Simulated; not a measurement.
A 12-atom cell of HfSn3O8 built on the cubic fluorite structure (relaxed group Cmmm) was relaxed with 3 functionals in a plane-wave code, cell and atoms free, the symmetry of the start kept (meshes: PBE 4×4×8, r2SCAN 4×4×6, PBEsol 4×4×6). Computed, not measured; no magnetism was allowed, and whether the structure is a known phase isn't checked.

The PBEsol result:
```
CELL_PARAMETERS angstrom
3.63368 -5.07726 0.00000
3.63368 5.07726 0.00000
0.00000 0.00000 3.54731
ATOMIC_POSITIONS crystal
Hf 0.00000 0.00000 0.00000
O 0.37417 0.62583 0.50000
O 0.12470 0.87530 0.50000
Sn 0.50000 0.00000 0.50000
O 0.87499 0.62644 0.00000
O 0.62644 0.87499 0.00000
Sn 0.00000 0.50000 0.50000
O 0.37356 0.12501 0.00000
O 0.12501 0.37356 0.00000
Sn 0.50000 0.50000 0.00000
O 0.87530 0.12470 0.50000
O 0.62583 0.37417 0.50000
```

The symmetry is Cmmm (No. 65, orthorhombic); conventional cell a = 7.267 Å, b = 10.155 Å, c = 3.547 Å, 10.91 Å³ an atom. Hf has 8 O at 2.18–2.21 Å; O has 4 Sn at 2.19–2.21 Å; O has 2 Hf at 2.18 Å and 2 Sn at 2.22 Å; Sn has 8 O at 2.19–2.22 Å; O has 3 Sn at 2.19–2.22 Å and 1 Hf at 2.21 Å.

(1) How does the cell change with r2SCAN?

(2) How does the cell change with PBE?

(3) Held at the r2SCAN cell, what mean stress does PBE find, and does its sign point to its own minimum?

Results:

(1) a = 7.236 Å, b = 10.136 Å, c = 3.550 Å; the volume differs by -0.5 % from PBEsol's. Around Hf lie 8 O at 2.18–2.21 Å; around O lie 4 Sn at 2.18–2.21 Å; around O lie 2 Hf at 2.18 Å and 2 Sn at 2.21 Å (further sites aren't listed).

(2) a = 7.353 Å, b = 10.270 Å, c = 3.585 Å; the volume differs by +3.4 % from PBEsol's. Around Hf lie 8 O at 2.20–2.23 Å; around O lie 4 Sn at 2.21–2.24 Å; around O lie 2 Hf at 2.20 Å and 2 Sn at 2.25 Å (further sites aren't listed).

(3) Yes. PBE +8.49 GPa, and its relaxed volume is +4.0 % from r2SCAN's. Compression counts positive, so a positive stress asks for a larger cell.

Wall times with 12 atoms in the input: PBE band structure, 9.8 s; PBEsol relaxation, 15 s; r2SCAN relaxation, 15 s; PBE relaxation, 61 s. They ran on one NVIDIA H100 GPU, with 2 threads of AMD EPYC 7R13 (Zen 3). The times give a sense of scale, and aren't a controlled comparison. The hosts were shared, and the program was a development build.
